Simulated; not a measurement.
Level of theory: DFT PBE, scalar-relativistic, plane waves, PAW. Cutoff 420 eV, Γ-centred meshes of about 0.25 Å⁻¹ or finer for metals and 0.3 Å⁻¹ for insulators (2π included), Gaussian smearing. No spin polarisation.

Temperature and zero-point effects are left out.

Two forms of In₅TeMo₂ were relaxed alike.

A.

Space group Pnnm (No. 58). a = 6.931 Å, b = 7.136 Å, c = 8.117 Å, α = 90.00°, β = 90.00°, γ = 90.00°
```
atom  site  symmetry       x       y       z
  In    2d     ..2/m  0.0000  0.5000  0.5000
  In    8h         1  0.3247  0.6715  0.7553
  Te    2c     ..2/m  0.5000  0.0000  0.5000
  Mo    4g       ..m  0.8724  0.1317  0.5000
```

B.

Space group P4mm (No. 99). a = 3.268 Å, b = 3.268 Å, c = 18.194 Å, α = 90.00°, β = 90.00°, γ = 90.00°
```
atom  site  symmetry       x       y       z
  In    1b       4mm  0.5000  0.5000  0.9014
  In    1a       4mm  0.0000  0.0000  0.1766
  In    1b       4mm  0.5000  0.5000  0.3158
  In    1a       4mm  0.0000  0.0000  0.7678
  In    1b       4mm  0.5000  0.5000  0.6235
  Te    1a       4mm  0.0000  0.0000  0.4748
  Mo    1a       4mm  0.0000  0.0000  0.0030
  Mo    1b       4mm  0.5000  0.5000  0.0741
```

Task: Which is lower in energy, and by how much?

Result: A is lower, by 40 meV/atom. A has space group Pnnm (No. 58), 25.1 Å³/atom and no gap on its mesh; B has space group P4mm (No. 99), 24.3 Å³/atom and no gap. Counting In or Mo atoms around Te (for each partner element, those within 1.25 times its shortest distance or 1.15 times the sum of covalent radii, where it is the nearest in units of that sum or under 1.3; a plus sign parts groups by distance over the sum of covalent radii; the shortest distance is added where it exceeds 1.18 times the sum of covalent radii), A has Te 2+8 and B has Te 8 from 3.6 Å. The lower one is the more open, so pressure narrows the difference. Even the lower one lies +0.08 eV/atom against the reference forms of the elements (uncorrected), so neither is stable at this level. Both come from trial cells of a structure search.

Spin–orbit coupling, which can matter for Te, is left out. Trial moments fell under 0.15 μB along the way in P4mm; another start might hold them. Cells relaxed within their symmetry can be saddle points.

Wall-clock times, where recorded: PBE single point (8 atoms), 52 s; PBE cell relaxation (2 runs, 8 to 16 atoms), 10 to 12 min each. They ran on one thread of Arm Neoverse V1. Launch command: `dft run input.yaml --threads 1 --pin off --max-ram 2560MiB --backend cpu --events-out ev --progress --plain --runs-dir out`. Each time covers all that its run computed. The hosts were shared, and the program was a development build.
